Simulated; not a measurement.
# SiGe$_{3}$C$_{4}$: computed properties

All numbers below come from an electronic-structure code, DFT PBE, scalar-relativistic, plane waves, PAW.

Settings: cutoff 420 eV, Γ-centred mesh 12×12×4 on the computed 8-atom cell, Gaussian smearing of 0.02 eV; no spin polarisation.

The structure is relaxed at this level of theory with its symmetry kept, and needn't be the ground state of this composition.

```cif
data_structure
_symmetry_space_group_name_H-M 'P 1'
_symmetry_Int_Tables_number 1
_cell_length_a 3.2090
_cell_length_b 3.2090
_cell_length_c 10.5627
_cell_angle_alpha 90.000
_cell_angle_beta 90.000
_cell_angle_gamma 120.000
_cell_volume 94.20
loop_
_atom_site_label
_atom_site_type_symbol
_atom_site_fract_x
_atom_site_fract_y
_atom_site_fract_z
_atom_site_occupancy
Si1 Si 0.33333 0.66667 0.50342 1
Ge1 Ge 0.33333 0.66667 0.00217 1
Ge2 Ge 0.66667 0.33333 0.25608 1
Ge3 Ge 0.66667 0.33333 0.74865 1
C1 C 0.33333 0.66667 0.19155 1
C2 C 0.33333 0.66667 0.68330 1
C3 C 0.66667 0.33333 0.44691 1
C4 C 0.66667 0.33333 0.93793 1
```

(1) Formation energy from the elements' standard states (uncorrected)?

(2) Kohn–Sham band gap?

(3) Orbital (Löwdin) character of the top 1 eV of the valence band?

(4) Orbital (Löwdin) character of the lowest 1 eV of the conduction band?

(5) Bader charge by site (e)?

Answers

(1) +0.297 eV/atom.

(2) 2.23 eV.

(3) C 2p 83 %, Ge 4p 12 %.

(4) Ge 4p 23 %, C 2s 19 %, Si 3p 16 %, C 2p 13 %, Ge 4s 12 %, unprojected 13 %.

(5) Si (1 in the cell) 2.69, Ge (1 in the cell) 1.46, Ge (1 in the cell) 1.44, Ge (1 in the cell) 1.46, C (1 in the cell) -1.46, C (1 in the cell) -1.78, C (1 in the cell) -2.35, C (1 in the cell) -1.46.

Another cell of SiGe3C4 relaxed alike, in I-42m, lies 16 meV/atom lower, so this cell isn't the stable form at this level.

The cell was found from a structure generator's guess, not taken from experiment. Kohn–Sham gaps at this level usually fall short of measured ones. Löwdin shares on free-atom orbitals overweight diffuse shells in the empty bands.

Wall-clock times with 8 atoms in the input, where recorded: PBE cell relaxation (2 runs), 84 to 92 s each; PBE single point, 3.8 min. They ran on one thread of Arm Neoverse V2. Launch command: `dft run input.yaml --threads 1 --pin off --max-ram 2560MiB --backend cpu --events-out ev --progress --plain --runs-dir out`. The times give a sense of scale, and aren't a controlled comparison. The hosts were shared with other jobs. The program was a development build.
